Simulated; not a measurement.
**AlHO2: Coordination and ¹⁷O quadrupole coupling**

Cell: a Materials Project structure (computed, not necessarily an observed phase), its atoms then relaxed with PBE in this cell.

```cif
data_AlHO2
_symmetry_space_group_name_H-M 'Pnma'
_symmetry_Int_Tables_number 62
_cell_length_a 9.3871
_cell_length_b 2.8380
_cell_length_c 4.3860
_cell_angle_alpha 90.000
_cell_angle_beta 90.000
_cell_angle_gamma 90.000
loop_
_atom_site_label
_atom_site_type_symbol
_atom_site_symmetry_multiplicity
_atom_site_Wyckoff_symbol
_atom_site_fract_x
_atom_site_fract_y
_atom_site_fract_z
Al Al 4 c 0.3573 0.2500 0.4497
H H 4 c 0.5931 0.2500 0.0855
O9 O 4 c 0.6962 0.2500 0.7997
O13 O 4 c 0.5553 0.2500 0.3027
```

One atom of each set is listed.

The numbers come from a DFT calculation (r2SCAN, plane waves and PAW, scalar-relativistic, 500 eV cutoff, Γ-centred 3×8×5 k-points, Fermi–Dirac smearing 0.02 eV).

Q(¹⁷O) = -25.58 mb.

(1) Order the O environments from the weakest to the strongest quadrupole coupling.
A. O13: 1 H at 1.02 Å, 3 Al at 1.97 Å; also 1 Al at 3.04 Å
B. O9: 3 Al at 1.86–1.87 Å; also 3 H at 1.58–2.61 Å

## Answers

(1) B (1.69 MHz, η = 0.54), A (4.97 MHz, η = 0.11).

At O9 V_zz stands upright on the plane through its three neighbours (within 5°). At O13 V_zz points along its shortest bond, to H (within 4°). Like point charges on the first shell alone (each adding as 1/d³) would give the same order.

The largest force is 0.4 eV/Å, so the atoms aren't at the calculated equilibrium and relaxing them would move these values.

Cost: the run behind this (16 atoms in its input) took 24 s of wall time on one thread of Intel Xeon Platinum 8375C (Ice Lake). Command: `dft run input.yaml --threads 1 --pin off --max-ram 2560MiB --backend cpu --events-out ev --progress --plain --runs-dir out`. The host was shared with other jobs. The program was a development build.
